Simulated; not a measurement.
All numbers below come from an electronic-structure code, DFT PBE, scalar-relativistic, plane waves, PAW. Settings of the last relaxation (4-atom cell): 420 eV, 8×8×6 k points, Gaussian smearing of 0.02 eV, no spin polarisation.

Formation energies are uncorrected and refer to the elements' standard structures at the same level.

Q: Give a relaxed trial structure of a tetragonal semiconductor with formula AlGaAs2, with a gap near 0.9 eV, a formation energy near −0.42 eV/atom and about 24 Å³ per atom, in a cell of 4 atoms. Its symmetry should be P-4m2 (No. 115).

A: AlGaAs2, space group P-4m2 (No. 115). Around Al lie 4 As at 2.48 Å; around Ga lie 4 As at 2.49 Å; around As lie 2 Al at 2.48 Å and 2 Ga at 2.49 Å.

```
Al Ga As
1.0
     4.05840    0.00000    0.00000
     0.00000    4.05840    0.00000
     0.00000    0.00000    5.73349
Al Ga As
1 1 2
Direct
  0.50000 0.50000 0.50000
  0.00000 0.00000 0.00000
  0.50000 0.00000 0.25171
  0.00000 0.50000 0.74829
```

* Volume per atom: 23.61 Å³
* Density: 4.34 g/cm³
* Energy over the elements: −0.416 eV/atom
* Gap on the 8×8×6 mesh of the 4-atom cell: 0.86 eV

The structure comes from a generated guess, relaxed at this level; another structure or a mixture of phases may lie lower. The answer needn't be unique; the calculation gave this one.

Kohn–Sham gaps at this level usually fall short of measured ones. The reference form of As is held partly by dispersion forces, which this level lacks. A structure relaxed within its symmetry needn't be a true minimum.

Wall times with 4 atoms in the input, where recorded: PBE single point, 4.6 s; PBE cell relaxation, 31 s. They ran on one thread of Intel Xeon Platinum 8259CL (Skylake/Cascade Lake). Launch command: `dft run input.yaml --threads 1 --pin off --max-ram 3072MiB --backend cpu --events-out ev --progress --plain --runs-dir out`. The times give a sense of scale, and aren't a controlled comparison. The hosts were shared, and the program was a development build.
